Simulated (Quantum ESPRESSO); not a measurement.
# H on top sites of RuAl(110): a series in the coverage, part 7 of 10

What law, if any, do the results for H on top sites of RuAl(110) follow against the coverage?

Quantum ESPRESSO 7.5; plane-wave DFT, PBE, GBRV ultrasoft pseudopotentials.

So far. Step 7 (Relaxing the ions, 0.1667 ML): The relaxation lowers the energy by 4 meV an atom. On the free atoms the largest force ends at 0.025 eV/Å. Step 8 (Self-consistent run, 0.1667 ML): Inside the slab this potential holds the local part of the pseudopotentials, which can be repulsive at the nuclei; only its value in the vacuum has a meaning of its own.

The structure was built from a prototype and need not be the compound's stable phase.

### Step 9. Relaxing the ions, 0.75 ML

System of this step: RuAl(110), 3 layers, 4 sites a cell, 3 H on top sites. The cell holds 27 atoms: 12 Ru, 12 Al and 3 H. Cell: a = 6.008 Å, b = 8.494 Å, c = 20.085 Å, α = 90.0°, β = 90.0°, γ = 90.0°. It derives from RuAl. Vacuum lies along c.

Input file m6.relax.in:

```
&control
  prefix = 'm6.relax'
  outdir = './out'
  pseudo_dir = './pseudo'
  nstep = 70
  forc_conv_thr = 0.0015
  calculation = 'relax'
/
&system
  ibrav = 0
  nat = 27
  ntyp = 3
  ecutwfc = 40
  ecutrho = 200
  occupations = 'smearing'
  smearing = 'mv'
  degauss = 0.02
/
&electrons
  conv_thr = 1e-07
  mixing_beta = 0.3
  electron_maxstep = 120
  mixing_mode = 'local-TF'
/
&ions
/
ATOMIC_SPECIES
  Ru  101.0700  ru_pbe_v1.2.uspp.F.UPF
  Al  26.9815  al_pbe_v1.uspp.F.UPF
  H   1.0080  h_pbe_v1.4.uspp.F.UPF
CELL_PARAMETERS angstrom
  6.00796582800000 0.00000000000000 0.00000000000000
  0.00000000000000 8.49361459400000 0.00000000000000
  0.00000000000000 0.00000000000000 20.08508896083147
ATOMIC_POSITIONS crystal
  Ru  0.000000000000 0.500000000000 0.350026277322 0 0 0
  Ru  0.500000000000 0.000000000000 0.350026277322 0 0 0
  Ru  0.500000000000 0.500000000000 0.350026277322 0 0 0
  Ru  0.000000000000 0.000000000000 0.350026277322 0 0 0
  Al  0.250000000000 0.750000000000 0.350026277322 0 0 0
  Al  0.750000000000 0.250000000000 0.350026277322 0 0 0
  Al  0.750000000000 0.750000000000 0.350026277322 0 0 0
  Al  0.250000000000 0.250000000000 0.350026277322 0 0 0
  Ru  0.000000000000 0.750000000000 0.455746677796 0 0 0
  Ru  0.500000000000 0.250000000000 0.455746677796 0 0 0
  Ru  0.500000000000 0.750000000000 0.455746677796 0 0 0
  Ru  0.000000000000 0.250000000000 0.455746677796 0 0 0
  Al  0.250000000000 0.500000000000 0.455746677796 0 0 0
  Al  0.750000000000 0.000000000000 0.455746677796 0 0 0
  Al  0.750000000000 0.500000000000 0.455746677796 0 0 0
  Al  0.250000000000 0.000000000000 0.455746677796 0 0 0
  Ru  0.000000000000 0.500000000000 0.561467078270
  Ru  0.500000000000 0.000000000000 0.561467078270
  Ru  0.500000000000 0.500000000000 0.561467078270
  Ru  0.000000000000 0.000000000000 0.561467078270
  Al  0.250000000000 0.750000000000 0.561467078270
  Al  0.750000000000 0.250000000000 0.561467078270
  Al  0.750000000000 0.750000000000 0.561467078270
  Al  0.250000000000 0.250000000000 0.561467078270
  H   0.000000000000 0.500000000000 0.649973722678
  H   0.500000000000 0.000000000000 0.649973722678
  H   0.500000000000 0.500000000000 0.649973722678
K_POINTS automatic
  4 3 1 0 0 0
```

Started as:

```
$ OMP_NUM_THREADS=1 mpirun -n 16 pw.x -nk 1 -in m6.relax.in > m6.relax.out
```

Output:

```text
[banner, memory and clock lines left out]
Program PWSCF v.7.5 starts
[...]
Message from routine setup:
[...]
number of electrons       =       231.00
     number of Kohn-Sham states=          139
     kinetic-energy cutoff     =      40.0000  Ry
     charge density cutoff     =     200.0000  Ry
[...]
number of k points=     6  Marzari-Vanderbilt smearing, width (Ry)=  0.0200
[...]
Dense  grid:   330445 G-vectors     FFT dimensions: (  54,  75, 180)
[...]
negative rho (up, down):  9.497E-01 0.000E+00
     Starting wfcs are  207 randomized atomic wfcs
[...]
negative rho (up, down):  9.238E-01 0.000E+00
[...]
estimated scf accuracy    <      31.85191652 Ry
[...]
negative rho (up, down):  9.026E-01 0.000E+00
[...]
estimated scf accuracy    <      12.11971514 Ry
[...]
negative rho (up, down):  9.053E-01 0.000E+00
[...]
estimated scf accuracy    <       0.66697606 Ry
[...]
negative rho (up, down):  9.109E-01 0.000E+00
[...]
estimated scf accuracy    <       0.28393865 Ry
[...]
negative rho (up, down):  9.260E-01 0.000E+00
[...]
estimated scf accuracy    <       0.10756792 Ry
[...]
negative rho (up, down):  9.289E-01 0.000E+00
[...]
estimated scf accuracy    <       0.00903637 Ry
[...]
negative rho (up, down):  9.284E-01 0.000E+00
[...]
estimated scf accuracy    <       0.00469966 Ry
[...]
negative rho (up, down):  9.289E-01 0.000E+00
[...]
estimated scf accuracy    <       0.00286678 Ry
[...]
negative rho (up, down):  9.285E-01 0.000E+00
[...]
estimated scf accuracy    <       0.00206534 Ry
[...]
negative rho (up, down):  9.272E-01 0.000E+00
[...]
estimated scf accuracy    <       0.00143742 Ry
[...]
negative rho (up, down):  9.262E-01 0.000E+00
[...]
estimated scf accuracy    <       0.00053288 Ry
[...]
negative rho (up, down):  9.260E-01 0.000E+00
[...]
estimated scf accuracy    <       0.00026220 Ry
[...]
negative rho (up, down):  9.260E-01 0.000E+00
[...]
estimated scf accuracy    <       0.00017192 Ry
[...]
negative rho (up, down):  9.264E-01 0.000E+00
[...]
estimated scf accuracy    <       0.00002905 Ry
[...]
negative rho (up, down):  9.267E-01 0.000E+00
[...]
estimated scf accuracy    <       0.00001393 Ry
[...]
negative rho (up, down):  9.270E-01 0.000E+00
[...]
estimated scf accuracy    <       0.00000338 Ry
[...]
negative rho (up, down):  9.270E-01 0.000E+00
[...]
estimated scf accuracy    <       0.00000082 Ry
[...]
negative rho (up, down):  9.270E-01 0.000E+00
[...]
estimated scf accuracy    <       0.00000056 Ry
[...]
negative rho (up, down):  9.271E-01 0.000E+00
[...]
estimated scf accuracy    <       0.00000019 Ry
[...]
negative rho (up, down):  9.270E-01 0.000E+00
[...]
the Fermi energy is     1.6948 ev
!    total energy              =   -2415.16492228 Ry
     estimated scf accuracy    <       0.00000004 Ry
     smearing contrib. (-TS)   =       0.00846027 Ry
     internal energy E=F+TS    =   -2415.17338255 Ry
[...]
one-electron contribution =  -11836.24176893 Ry
     hartree contribution      =    5925.22826684 Ry
     xc contribution           =    -365.09019468 Ry
     ewald contribution        =    3860.93031423 Ry
     convergence has been achieved in  20 iterations
     negative rho (up, down):  9.270E-01 0.000E+00
[...]
Total force =     0.125327     Total SCF correction =     0.000463
[...]
negative rho (up, down):  9.208E-01 0.000E+00
[...]
negative rho (up, down):  9.210E-01 0.000E+00
[...]
estimated scf accuracy    <       0.05698825 Ry
[...]
negative rho (up, down):  9.211E-01 0.000E+00
[...]
estimated scf accuracy    <       0.00684707 Ry
[...]
negative rho (up, down):  9.215E-01 0.000E+00
[...]
estimated scf accuracy    <       0.00576897 Ry
[...]
negative rho (up, down):  9.217E-01 0.000E+00
[...]
estimated scf accuracy    <       0.00072698 Ry
[...]
negative rho (up, down):  9.217E-01 0.000E+00
[...]
estimated scf accuracy    <       0.00004759 Ry
[...]
negative rho (up, down):  9.216E-01 0.000E+00
[...]
estimated scf accuracy    <       0.00002776 Ry
[...]
negative rho (up, down):  9.216E-01 0.000E+00
[...]
estimated scf accuracy    <       0.00001243 Ry
[...]
negative rho (up, down):  9.215E-01 0.000E+00
[...]
estimated scf accuracy    <       0.00000597 Ry
[...]
negative rho (up, down):  9.214E-01 0.000E+00
[...]
estimated scf accuracy    <       0.00000219 Ry
[...]
negative rho (up, down):  9.212E-01 0.000E+00
[...]
estimated scf accuracy    <       0.00000070 Ry
[...]
negative rho (up, down):  9.212E-01 0.000E+00
[...]
estimated scf accuracy    <       0.00000023 Ry
[...]
negative rho (up, down):  9.211E-01 0.000E+00
[...]
estimated scf accuracy    <       0.00000010 Ry
[...]
negative rho (up, down):  9.211E-01 0.000E+00
[...]
the Fermi energy is     1.7007 ev
!    total energy              =   -2415.17834831 Ry
     estimated scf accuracy    <       0.00000008 Ry
     smearing contrib. (-TS)   =       0.00874740 Ry
     internal energy E=F+TS    =   -2415.18709571 Ry
[...]
one-electron contribution =  -11816.84883417 Ry
     hartree contribution      =    5915.58773401 Ry
     xc contribution           =    -365.10829943 Ry
     ewald contribution        =    3851.18230388 Ry
     convergence has been achieved in  13 iterations
     negative rho (up, down):  9.211E-01 0.000E+00
[...]
Total force =     0.088757     Total SCF correction =     0.000670
[...]
negative rho (up, down):  9.192E-01 0.000E+00
[...]
negative rho (up, down):  9.193E-01 0.000E+00
[...]
estimated scf accuracy    <       0.03974609 Ry
[...]
negative rho (up, down):  9.194E-01 0.000E+00
[...]
estimated scf accuracy    <       0.00511186 Ry
[...]
negative rho (up, down):  9.196E-01 0.000E+00
[...]
estimated scf accuracy    <       0.00319925 Ry
[...]
negative rho (up, down):  9.197E-01 0.000E+00
[...]
estimated scf accuracy    <       0.00047704 Ry
[...]
negative rho (up, down):  9.197E-01 0.000E+00
[...]
estimated scf accuracy    <       0.00002507 Ry
[...]
negative rho (up, down):  9.197E-01 0.000E+00
[...]
estimated scf accuracy    <       0.00001341 Ry
[...]
negative rho (up, down):  9.197E-01 0.000E+00
[...]
estimated scf accuracy    <       0.00000580 Ry
[...]
negative rho (up, down):  9.197E-01 0.000E+00
[...]
estimated scf accuracy    <       0.00000325 Ry
[...]
negative rho (up, down):  9.196E-01 0.000E+00
[...]
estimated scf accuracy    <       0.00000165 Ry
[...]
negative rho (up, down):  9.195E-01 0.000E+00
[...]
estimated scf accuracy    <       0.00000026 Ry
[...]
negative rho (up, down):  9.195E-01 0.000E+00
[...]
estimated scf accuracy    <       0.00000012 Ry
[...]
negative rho (up, down):  9.194E-01 0.000E+00
[...]
estimated scf accuracy    <       0.00000006 Ry
[...]
negative rho (up, down):  9.194E-01 0.000E+00
[...]
the Fermi energy is     1.7083 ev
!    total energy              =   -2415.18722297 Ry
     estimated scf accuracy    <       0.00000002 Ry
     smearing contrib. (-TS)   =       0.00901924 Ry
     internal energy E=F+TS    =   -2415.19624221 Ry
[...]
one-electron contribution =  -11803.64775142 Ry
     hartree contribution      =    5909.06137961 Ry
     xc contribution           =    -365.13423856 Ry
     ewald contribution        =    3844.52436816 Ry
     convergence has been achieved in  13 iterations
     negative rho (up, down):  9.194E-01 0.000E+00
[...]
Total force =     0.051897     Total SCF correction =     0.000386
[...]
negative rho (up, down):  9.168E-01 0.000E+00
[...]
negative rho (up, down):  9.168E-01 0.000E+00
[...]
estimated scf accuracy    <       0.01574372 Ry
[...]
negative rho (up, down):  9.168E-01 0.000E+00
[...]
estimated scf accuracy    <       0.00356433 Ry
[...]
negative rho (up, down):  9.169E-01 0.000E+00
[...]
estimated scf accuracy    <       0.00077143 Ry
[...]
negative rho (up, down):  9.169E-01 0.000E+00
[...]
estimated scf accuracy    <       0.00019049 Ry
[...]
negative rho (up, down):  9.169E-01 0.000E+00
[...]
estimated scf accuracy    <       0.00002068 Ry
[...]
negative rho (up, down):  9.169E-01 0.000E+00
[...]
estimated scf accuracy    <       0.00001298 Ry
[...]
negative rho (up, down):  9.169E-01 0.000E+00
[...]
estimated scf accuracy    <       0.00000465 Ry
[...]
negative rho (up, down):  9.169E-01 0.000E+00
[...]
estimated scf accuracy    <       0.00000123 Ry
[...]
negative rho (up, down):  9.170E-01 0.000E+00
[...]
estimated scf accuracy    <       0.00000070 Ry
[...]
negative rho (up, down):  9.170E-01 0.000E+00
[...]
estimated scf accuracy    <       0.00000019 Ry
[...]
negative rho (up, down):  9.170E-01 0.000E+00
[...]
estimated scf accuracy    <       0.00000009 Ry
[...]
negative rho (up, down):  9.170E-01 0.000E+00
[...]
estimated scf accuracy    <       0.00000002 Ry
[...]
negative rho (up, down):  9.170E-01 0.000E+00
[...]
the Fermi energy is     1.7221 ev
!    total energy              =   -2415.19184446 Ry
     estimated scf accuracy    <       0.00000001 Ry
     smearing contrib. (-TS)   =       0.00928286 Ry
     internal energy E=F+TS    =   -2415.20112732 Ry
[...]
one-electron contribution =  -11801.46532896 Ry
     hartree contribution      =    5908.10019694 Ry
     xc contribution           =    -365.17456616 Ry
     ewald contribution        =    3843.33857086 Ry
     convergence has been achieved in  13 iterations
     negative rho (up, down):  9.170E-01 0.000E+00
[...]
Total force =     0.049980     Total SCF correction =     0.000075
[...]
negative rho (up, down):  9.206E-01 0.000E+00
[...]
negative rho (up, down):  9.204E-01 0.000E+00
[...]
estimated scf accuracy    <       0.01792572 Ry
[...]
negative rho (up, down):  9.204E-01 0.000E+00
[...]
estimated scf accuracy    <       0.00217105 Ry
[...]
negative rho (up, down):  9.202E-01 0.000E+00
[...]
estimated scf accuracy    <       0.00240147 Ry
[...]
negative rho (up, down):  9.202E-01 0.000E+00
[...]
estimated scf accuracy    <       0.00021179 Ry
[...]
negative rho (up, down):  9.201E-01 0.000E+00
[...]
estimated scf accuracy    <       0.00004284 Ry
[...]
negative rho (up, down):  9.201E-01 0.000E+00
[...]
estimated scf accuracy    <       0.00002270 Ry
[...]
negative rho (up, down):  9.202E-01 0.000E+00
[...]
estimated scf accuracy    <       0.00000863 Ry
[...]
negative rho (up, down):  9.202E-01 0.000E+00
[...]
estimated scf accuracy    <       0.00000309 Ry
[...]
negative rho (up, down):  9.203E-01 0.000E+00
[...]
estimated scf accuracy    <       0.00000121 Ry
[...]
negative rho (up, down):  9.204E-01 0.000E+00
[...]
estimated scf accuracy    <       0.00000051 Ry
[...]
negative rho (up, down):  9.204E-01 0.000E+00
[...]
estimated scf accuracy    <       0.00000018 Ry
[...]
negative rho (up, down):  9.205E-01 0.000E+00
[...]
estimated scf accuracy    <       0.00000012 Ry
[...]
negative rho (up, down):  9.205E-01 0.000E+00
[...]
the Fermi energy is     1.7293 ev
!    total energy              =   -2415.19390743 Ry
     estimated scf accuracy    <       0.00000001 Ry
     smearing contrib. (-TS)   =       0.00923606 Ry
     internal energy E=F+TS    =   -2415.20314349 Ry
[...]
one-electron contribution =  -11815.75541764 Ry
     hartree contribution      =    5915.29629926 Ry
     xc contribution           =    -365.17842281 Ry
     ewald contribution        =    3850.43439770 Ry
     convergence has been achieved in  13 iterations
     negative rho (up, down):  9.205E-01 0.000E+00
[...]
the Fermi energy is     1.7677 ev
!    total energy              =   -2415.20031964 Ry
     estimated scf accuracy    <          4.6E-09 Ry
     smearing contrib. (-TS)   =       0.00894614 Ry
     internal energy E=F+TS    =   -2415.20926578 Ry
[...]
one-electron contribution =  -11885.15902813 Ry
     hartree contribution      =    5950.27243058 Ry
     xc contribution           =    -365.19944608 Ry
     ewald contribution        =    3884.87677785 Ry
     convergence has been achieved in  16 iterations
     negative rho (up, down):  9.213E-01 0.000E+00
[...]
Total force =     0.016231     Total SCF correction =     0.000229
[...]
negative rho (up, down):  9.208E-01 0.000E+00
[...]
negative rho (up, down):  9.205E-01 0.000E+00
[...]
estimated scf accuracy    <       0.10265526 Ry
[...]
negative rho (up, down):  9.204E-01 0.000E+00
[...]
estimated scf accuracy    <       0.01372615 Ry
[...]
negative rho (up, down):  9.201E-01 0.000E+00
[...]
estimated scf accuracy    <       0.01472072 Ry
[...]
negative rho (up, down):  9.201E-01 0.000E+00
[...]
estimated scf accuracy    <       0.00143547 Ry
[...]
negative rho (up, down):  9.201E-01 0.000E+00
[...]
estimated scf accuracy    <       0.00025853 Ry
[...]
negative rho (up, down):  9.201E-01 0.000E+00
[...]
estimated scf accuracy    <       0.00014390 Ry
[...]
negative rho (up, down):  9.201E-01 0.000E+00
[...]
estimated scf accuracy    <       0.00006579 Ry
[...]
negative rho (up, down):  9.202E-01 0.000E+00
[...]
estimated scf accuracy    <       0.00002518 Ry
[...]
negative rho (up, down):  9.202E-01 0.000E+00
[...]
estimated scf accuracy    <       0.00001096 Ry
[...]
negative rho (up, down):  9.203E-01 0.000E+00
[...]
estimated scf accuracy    <       0.00000502 Ry
[...]
negative rho (up, down):  9.205E-01 0.000E+00
[...]
estimated scf accuracy    <       0.00000197 Ry
[...]
negative rho (up, down):  9.207E-01 0.000E+00
[...]
estimated scf accuracy    <       0.00000059 Ry
[...]
negative rho (up, down):  9.207E-01 0.000E+00
[...]
estimated scf accuracy    <       0.00000025 Ry
[...]
negative rho (up, down):  9.207E-01 0.000E+00
[...]
estimated scf accuracy    <       0.00000009 Ry
[...]
negative rho (up, down):  9.208E-01 0.000E+00
[...]
estimated scf accuracy    <       0.00000005 Ry
[...]
negative rho (up, down):  9.208E-01 0.000E+00
[...]
estimated scf accuracy    <       0.00000001 Ry
[...]
negative rho (up, down):  9.207E-01 0.000E+00
[...]
```

Wall time 19 min (16 MPI ranks of Arm Neoverse V1, shared host); peak memory 3 GiB.

The steps of the relaxation:

```
step  energy less that of the first step (eV)  largest force (eV/Å)
   1                                   0.0000                1.5047
   2                                  -0.1827                1.1370
   3                                  -0.3034                0.6833
   4                                  -0.3663                0.7137
   5                                  -0.3944                0.6450
   6                                  -0.4204                0.5619
   7                                  -0.4515                0.4372
   8                                  -0.4816                0.2442
   9                                  -0.4934                0.1961
  10                                  -0.4945                0.1621
  11                                  -0.4955                0.1256
  12                                  -0.4968                0.0719
  13                                  -0.4979                0.0255
```

The atoms that moved most (Å):

| atom | dx | dy | dz | length |
| --- | --- | --- | --- | --- |
| H27 | 0.000 | 0.000 | -0.219 | 0.219 |
| H25 | 0.000 | 0.000 | -0.213 | 0.213 |
| H26 | 0.000 | 0.000 | -0.160 | 0.160 |
| Al24 | 0.016 | 0.009 | 0.090 | 0.092 |
| Al21 | 0.016 | -0.009 | 0.090 | 0.092 |
| Al22 | -0.016 | 0.009 | 0.090 | 0.092 |
| Al23 | -0.016 | -0.009 | 0.090 | 0.092 |
| Ru20 | 0.000 | 0.000 | -0.080 | 0.080 |

The relaxation lowers the energy by 18 meV an atom. On the free atoms the largest force ends at 0.025 eV/Å.

Read from the output:

| Quantity | Value |
| --- | --- |
| free energy | -32860.4907 eV |
| Fermi energy | 1.791 eV |

(Continued in part 8 of 10.)

[Logs are printed without paths, hosts, clocks, repeated set-up lines and the standing remarks that a program may print on its own settings, such as how far it seeks lower states.]

[Hosts, paths, dates, database ids (printed as entryN), source tags and the programs' standing remarks are cut or masked in the printed files.]

[Maps of the electrostatic potential energy from the unnamed code leave out the sawtooth potential of an applied field or a dipole correction, so their vacuum need not be flat; planar profiles and work functions include it.]
